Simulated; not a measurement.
Structure types of InAs were relaxed at one common pressure (all-electron LAPW under PBE, scalar-relativistic, no spin polarisation, zero temperature). They take these volumes:

```csv
type,space group,V (Å³/atom)
rocksalt,Fm-3m,14.77
CsCl,Pm-3m,13.96
zincblende,F-43m,17.27
distorted wurtzite,P6_3mc,14.18
NiAs,P6_3/mmc,14.68
```

At about which pressure, and is the densest type also the lowest in enthalpy?

91 GPa. The densest is CsCl, and it is also the lowest in enthalpy among these.

Cost: 5 timed runs behind this needed 40 s to 1.9 min of wall time each (median 70 s), on one thread of Intel Xeon Platinum 8488C (Sapphire Rapids). Shared hosts; development build.
